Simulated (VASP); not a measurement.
# WSe2 in VASP: further runs

The runs below take WSe2 through single point, with PBE.

All numbers are computed with VASP 6.6.1; they aren't measurements. Logs are shortened: lines on timing, memory, paths and dates and some standing lists are left out, and cuts for length are marked.

### Step 1. The slab as given

The cell holds a slab with vacuum, 6 atoms: a = 3.287 Å, b = 3.287 Å, c = 26.184 Å, α = 90.00°, β = 90.00°, γ = 60.00°.

The cell was built by a generator and needn't be a form met in nature.

### Step 2. Single point, PBE

Contents of INCAR:

```
PREC = Accurate
ENCUT = 700
EDIFF = 1E-7
ISMEAR = 0
SIGMA = 0.05
LREAL = F
LASPH = T
NELM = 100
ALGO = Normal
ISIF = 2
LWAVE = F
LCHARG = F
LDIPOL = T
IDIPOL = 3
DIPOL = 0.5 0.5 0.500
GGA = PE
NBANDS = 35
LVHAR = T
LVACPOTAV = T
```

Contents of KPOINTS:

```
Automatic mesh
0
Gamma
  18 18 1
```

Contents of POSCAR:

```
WSe2                                    
1.0
    3.2870051579     -0.0000000152     -0.0000000000
    1.6435025555      2.8466299420      0.0000000000
    0.0000000000      0.0000000000     26.1838419647
  Se              W             
     4     2
Direct
     0.9999999990000035    0.9999999990000035    0.3135900610639187
     0.9999999990000035    0.9999999990000035    0.4423029765754261
     0.6666666650000010    0.6666666650000010    0.5581297828209655
     0.6666666650000010    0.6666666650000010    0.6868713230531627
     0.3333333320000023    0.3333333320000023    0.3780126781640550
     0.9999999979999998    0.9999999979999998    0.6224856466224692
```

Potentials or basis: VASP PAW PBE potentials, release 64 (Se, W_sv).

Launch:

```sh
$ cat potpaw_PBE.64/Se/POTCAR potpaw_PBE.64/W_sv/POTCAR > POTCAR
$ mpirun -np 1 vasp_std > vasp.out
```

OUTCAR:

```text
PREC = Accurate
   ENCUT = 700
   EDIFF = 1E-7
   ISMEAR = 0
   LREAL = F
   LASPH = T
   NELM = 100
   ISIF = 2
   GGA = PE

 ion  position               nearest neighbor table
   1  1.000  1.000  0.314-   5 2.54   5 2.54   5 2.54
   2  1.000  1.000  0.442-   5 2.54   5 2.54   5 2.54
   3  0.667  0.667  0.558-   6 2.54   6 2.54   6 2.54
   4  0.667  0.667  0.687-   6 2.54   6 2.54   6 2.54
   5  0.333  0.333  0.378-   2 2.54   2 2.54   2 2.54   1 2.54   1 2.54   1 2.54
   6  1.000  1.000  0.622-   3 2.54   3 2.54   3 2.54   4 2.54   4 2.54   4 2.54

  LATTYP: Found a hexagonal cell.
 ALAT       =     3.2870051227
 C/A-ratio  =     7.9658658832

  Lattice vectors:

 A1 = (  -1.6435025555,  -2.8466299420,   0.0000000000)
 A2 = (   3.2870051579,  -0.0000000152,   0.0000000000)
 A3 = (   0.0000000000,   0.0000000000,  26.1838419647)

Analysis of symmetry for initial positions (statically):
=====================================================================
 Subroutine PRICEL returns:
 Original cell was already a primitive cell.

 Routine SETGRP: Setting up the symmetry group for a
 hexagonal supercell.

 Subroutine GETGRP returns: Found  6 space group operations
 (whereof  6 operations were pure point group operations)
 out of a pool of 24 trial point group operations.

The static configuration has the point symmetry C_3v.

Analysis of symmetry for dynamics (positions and initial velocities):
=====================================================================
 Subroutine PRICEL returns:
 Original cell was already a primitive cell.

 Routine SETGRP: Setting up the symmetry group for a
 hexagonal supercell.

 Subroutine GETGRP returns: Found  6 space group operations
 (whereof  6 operations were pure point group operations)
 out of a pool of 24 trial point group operations.

The dynamic configuration has the point symmetry C_3v.

 Subroutine INISYM returns: Found  6 space group operations
 (whereof  6 operations are pure point group operations),
 and found     1 'primitive' translations

----------------------------------------------------------------------------------------

                                     Primitive cell

  volume of cell :     244.9993

  direct lattice vectors                    reciprocal lattice vectors
     3.287005158 -0.000000015  0.000000000     0.304228302 -0.175646291  0.000000000
     1.643502556  2.846629942  0.000000000     0.000000002  0.351292587  0.000000000
[... 101 lines left out ...]
   POTIM  = 0.5000    time-step for ionic-motion
   TEBEG  =    0.0;   TEEND  =   0.0 temperature during run
   PSTRESS=    0.0 pullay stress
   NELECT =      52.0000    total number of electrons
   NUPDOWN=      -1.0000    fix difference up-down
   EMIN   =  10.00;   EMAX   =-10.00  energy-range for DOS
   EFERMI =   0.00;   METHOD = LEGACY
   ISMEAR =     0;   SIGMA  =   0.05  broadening in eV -4-tet -1-fermi 0-gaus
   EFERMI_NEDOS =   21; number of points for ismear=-14 and -15
   IALGO  =     38    algorithm
   IMIX   =      4    mixing-type and parameters
     AMIX     =   0.40;   BMIX     =  1.00
     AMIX_MAG =   1.60;   BMIX_MAG =  1.00
  volume/ion in A,a.u.               =      40.83       275.56
  Fermi-wavevector in a.u.,A,eV,Ry     =   0.976535  1.845383 12.974789  0.953620
  Thomas-Fermi vector in A             =   2.107161
   LORBIT       =      0    0 simple, 1 ext, 2 COOP (PROOUT), +10 PAW based schemes
   GGA     = PE    functional components
   LHFCALC =     F    Hartree Fock is set to
   AEXX    =    0.0000 exact exchange contribution
   IVDW    =     0    specifies the selected vdW correction
   LEPSILON=     F    determine dielectric tensor
   LRPA    =     F    only Hartree local field effects (RPA)
 non-spin polarized calculation
 Gauss-broadening in eV      SIGMA  =   0.05
  energy-cutoff  :      700.00
  volume of cell :      245.00
 maximum number of plane-waves:     10365
   NGX = 15   NGY = 15   NGZ =113

 number of electron      52.0000001 magnetization

 dipolmoment           0.000000      0.000000     -0.003596 electrons x Angstroem

 Free energy of the ion-electron system (eV)
  ---------------------------------------------------
  ext. energy  EPLUGINS =         0.00000000
  ---------------------------------------------------
  free energy    TOTEN  =       -43.15687497 eV

  energy without entropy =      -43.15687497  energy(sigma->0) =      -43.15687497

 E-fermi :   0.9893     XC(G=0):  -5.7315

 val. band max:        0.5738395102   @ k =   0.0000   0.0000   0.0000
 cond. band min:       1.8773525499   @ k =   0.3333   0.1667   0.0000
 fundamental gap:      1.3035130397
 Fermi energy:         0.9892666068

 k-point     1 :       0.0000    0.0000    0.0000
  band No.  band energies     occupation
      1     -73.6591      2.00000
      2     -73.5931      2.00000
      3     -37.9047      2.00000
      4     -37.8379      2.00000
      5     -37.7703      2.00000
      6     -37.7703      2.00000
[... 901 lines left out ...]
     34       4.6677      0.00000
     35       5.3166      0.00000

 [... further k-points ...]

------------------------ aborting loop because EDIFF is reached ----------------------------------------

  FORCE on cell =-STRESS in cart. coord.  units (eV):
  Direction    XX          YY          ZZ          XY          YZ          ZX
  --------------------------------------------------------------------------------------
  -------------------------------------------------------------------------------------
  Total        2.4460127      2.4460126      1.7884748     -0.0000000     -0.0000000     -0.0000000
  in kB       15.9957465     15.9957463     11.6957649     -0.0000002     -0.0000000     -0.0000000
  external PRESSURE =      14.5624192 kB  Pullay stress =       0.0000000 kB

 VOLUME and BASIS-vectors are now :
 -----------------------------------------------------------------------------
  energy-cutoff  :      700.00
  volume of cell :      245.00
      direct lattice vectors                 reciprocal lattice vectors
     3.287005158 -0.000000015  0.000000000     0.304228302 -0.175646291  0.000000000
     1.643502556  2.846629942  0.000000000     0.000000002  0.351292587  0.000000000
     0.000000000  0.000000000 26.183841965     0.000000000  0.000000000  0.038191492

 POSITION                                       TOTAL-FORCE (eV/Angst)
 -----------------------------------------------------------------------------------
      4.93051      2.84663      8.21099         0.000000      0.000000     -0.124192
      4.93051      2.84663     11.58119         0.000000      0.000000     -0.021848
      3.28701      1.89775     14.61398        -0.000000      0.000000      0.022171
      3.28701      1.89775     17.98493        -0.000000      0.000000      0.125501
      1.64350      0.94888      9.89782         0.000000      0.000000     -0.080383
      4.93051      2.84663     16.29907         0.000000     -0.000000      0.078752
 -----------------------------------------------------------------------------------
    total drift:                                0.000028      0.000015     -0.000097

  FREE ENERGIE OF THE ION-ELECTRON SYSTEM (eV)
  ---------------------------------------------------
  free  energy   TOTEN  =       -43.1568749675 eV

  energy  without entropy=      -43.1568749675  energy(sigma->0) =      -43.15687497

 vacuum level on the upper side and lower side of the slab         5.444         5.514
```

OSZICAR:

```text
N       E                     dE             d eps       ncg     rms          rms(c)
DAV:   1     0.532909577366E+03    0.53291E+03   -0.30393E+04  3006   0.161E+03
DAV:   2    -0.672111443441E+01   -0.53963E+03   -0.52353E+03  3318   0.353E+02
DAV:   3    -0.439193109234E+02   -0.37198E+02   -0.36762E+02  3249   0.880E+01
[... 18 lines left out ...]
DAV:  22    -0.431568716810E+02   -0.56630E-05   -0.23102E-07  2372   0.816E-04    0.305E-04
DAV:  23    -0.431568739859E+02   -0.23049E-05   -0.82476E-08  2335   0.495E-04    0.153E-04
DAV:  24    -0.431568747144E+02   -0.72847E-06   -0.26926E-08  2080   0.304E-04    0.414E-05
DAV:  25    -0.431568749232E+02   -0.20875E-06   -0.69966E-09  1982   0.137E-04    0.220E-05
DAV:  26    -0.431568749675E+02   -0.44297E-07   -0.12223E-09  1667   0.730E-05
   1 F= -.43156875E+02 E0= -.43156875E+02  d E =-.911361E-34
```

stdout:

```text
POSCAR found type information on POSCAR SeW
 POSCAR found :  2 types and       6 ions
 scaLAPACK will be used
 LDA part: xc-table for (Slater+PW92), standard interpolation
 POSCAR, INCAR and KPOINTS ok, starting setup
 FFT: planning ... GRIDC
 FFT: planning ... GRID_SOFT
 FFT: planning ... GRID
 WAVECAR not read
 entering main loop
 -----------------------------------------------------------------------------
|                                                                             |
|           W    W    AA    RRRRR   N    N  II  N    N   GGGG   !!!           |
|           W    W   A  A   R    R  NN   N  II  NN   N  G    G  !!!           |
|           W    W  A    A  R    R  N N  N  II  N N  N  G       !!!           |
|           W WW W  AAAAAA  RRRRR   N  N N  II  N  N N  G  GGG   !            |
|           WW  WW  A    A  R   R   N   NN  II  N   NN  G    G                |
|           W    W  A    A  R    R  N    N  II  N    N   GGGG   !!!           |
|                                                                             |
|     Did not find any points to average over, which means that no vacuum     |
|     field-free region was found. Please increase the size of  your cell     |
|     in the dimension of the dipole correction to obtain accurate            |
|     workfunction values.                                                    |
|                                                                             |
 -----------------------------------------------------------------------------
```

Run time: 9.1 min. Hardware: 1 thread of Intel Xeon 6975P-C (Granite Rapids), shared host; peak memory 0.71 GiB.

What came out:

* Free energy: -43.1569 eV
* Largest force: 0.126 eV/Å
* Band gap on the k mesh: 1.30 eV, indirect (least direct gap 1.59 eV)
* Ionisation potential of the upper face: 4.87 eV

Forces on the atoms (eV/Å):
```
Se   0.000  0.000 -0.124
Se   0.000  0.000 -0.022
Se   0.000  0.000  0.022
Se   0.000  0.000  0.126
W    0.000  0.000 -0.080
W    0.000  0.000  0.079
```

Caveat: spin-orbit coupling is left out, which moves the levels of the heavy elements.

### Step 3. Single point, PBE, spin-orbit coupling, no magnetisation

Contents of INCAR:

```
PREC = Accurate
ENCUT = 520
EDIFF = 1E-7
ISMEAR = 0
SIGMA = 0.05
LREAL = F
LASPH = T
NELM = 100
ALGO = Normal
ISIF = 2
LWAVE = F
LCHARG = F
LNONCOLLINEAR = T
MAGMOM = 0 0 0 0 0 0 0 0 0 0 0 0 0 0 0 0 0 0
LORBIT = 11
LSORBIT = T
GGA_COMPAT = F
LMAXMIX = 4
LDIPOL = T
IDIPOL = 3
DIPOL = 0.5 0.5 0.500
GGA = PE
NBANDS = 68
LVHAR = T
LVACPOTAV = T
```

Contents of KPOINTS:

```
Automatic mesh
0
Gamma
  12 12 1
```

POSCAR is that of step 2.

Potentials or basis: VASP PAW PBE potentials, release 64 (Se, W_sv).

Launch:

```sh
$ cat potpaw_PBE.64/Se/POTCAR potpaw_PBE.64/W_sv/POTCAR > POTCAR
$ mpirun -np 1 vasp_ncl > vasp.out
```

Run time: 20 min. Hardware: 1 thread of Intel Xeon 6975P-C (Granite Rapids), shared host; peak memory 1.2 GiB.

The run converged. Its results:

* Free energy: -44.7901 eV
* Largest force: 0.157 eV/Å
* Valence electrons inside the program's atomic spheres: Se 3.89, 3.90; W 11.97
* Work function of the upper face: 4.40 eV
* Work function of the lower face: 4.46 eV

Forces on the atoms (eV/Å):
```
Se   0.000  0.000 -0.156
Se   0.000  0.000  0.013
Se   0.000  0.000 -0.013
Se   0.000  0.000  0.157
W    0.000  0.000 -0.080
W    0.000  0.000  0.079
```
